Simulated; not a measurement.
Computed with DFT PBE, scalar-relativistic, plane waves, PAW. All cells share a 420 eV cutoff and Γ-centred k meshes spaced at most about 0.3 Å⁻¹ (about 0.25 or finer for metals, 2π included). No spin polarisation in the final relaxations.

These are static total energies at zero pressure.

Compare these two cells of TaAl₃O, each relaxed at this level.

A. Space group P6/mmm (No. 191), hexagonal, a = 5.608 Å, c = 3.850 Å. Around Ta lie 2 O at 1.92 Å and 6 Al at 2.80 Å; around Al lie 2 Ta at 2.80 Å and 4 Al at 2.80 Å; around O lie 2 Ta at 1.92 Å.

B. Space group Pm-3m (No. 221), cubic, a = 4.099 Å. Around Ta lie 12 Al at 2.90 Å; Al is surrounded by 2 O at 2.05 Å, 4 Ta at 2.90 Å and 8 Al at 2.90 Å; around O lie 6 Al at 2.05 Å.

Question: Which would you expect to be lower, and how large is the difference?

Answer: B is lower, by 199 meV/atom. A has space group P6/mmm (No. 191), 21.0 Å³/atom and no gap on its mesh; B has the antiperovskite type, space group Pm-3m (No. 221), 13.8 Å³/atom and no gap. Counting Al or Ta atoms around O (for each partner element, those within 1.25 times its shortest distance or 1.15 times the sum of covalent radii, where it is the nearest in units of that sum or under 1.3), A has O 2 and B has O 6. The denser one is the lower, and pressure would at first widen the difference. Both come from invented guesses.

Spin–orbit coupling, which can matter for Ta, is left out. Cells relaxed within their symmetry can be saddle points.

Cost: of two of the runs behind this (PBE cell relaxation; inputs of 5 atoms), the shorter needed 19 s of wall time and the longer 74 s, on one thread of Arm Neoverse V1. Launch command: `dft run input.yaml --threads 1 --pin off --max-ram 2560MiB --backend cpu --events-out ev --progress --plain --runs-dir out`. The hosts were shared with other jobs. The program was a development build.
